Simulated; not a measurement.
## Kick test of a cell of BPd₂

The structure comes from a proposed guess, relaxed at this level; another structure or a mixture of phases may lie lower.

Method: DFT PBE, scalar-relativistic, plane waves, PAW. Plane waves to 420 eV, a k mesh through Γ of 12×12×8 on the computed 3-atom cell and Gaussian smearing (0.10 eV); no spin polarisation.

The cell below (3 atoms, space group P-3m1 (No. 164)) is relaxed within its symmetry.

```
B Pd
1.0
     3.12573    0.00000    0.00000
    -1.56286    2.70696    0.00000
     0.00000    0.00000    4.61785
B Pd
1 2
Direct
  0.00000 0.00000 0.00000
  0.66667 0.33333 0.75282
  0.33333 0.66667 0.24718
```

For the test a repeat of it with 6 atoms (edges 3.13, 4.62, 5.41 Å) was strained at random (σ = 1.5 % a component), the atoms were moved at random (σ = 0.05 Å), and all was relaxed again on a coarse 8×6×4 mesh (in the run’s order of axes) with 0.20 eV smearing, with no symmetry imposed.

Question: Is the structure stable against such a distortion?

Answer: It returns, within 1 meV/atom of the unmoved cell on that mesh and with the same symmetry when read at 0.1 Å (C2/m at 0.01 Å, so small strains and shifts remain). No instability shows in this cell; modes of other wave vectors, which need another repeat, aren't tested.

Wall times, where recorded: PBE single point (6 atoms), 9.2 s; PBE cell relaxation (2 runs, 3 to 6 atoms), 30 s to 2.5 min each. They ran on one thread of Arm Neoverse V2. Launch command: `dft run input.yaml --threads 1 --pin off --max-ram 2560MiB --backend cpu --events-out ev --progress --plain --runs-dir out`. Each time covers all that its run computed. The hosts were shared, and the program was a development build.
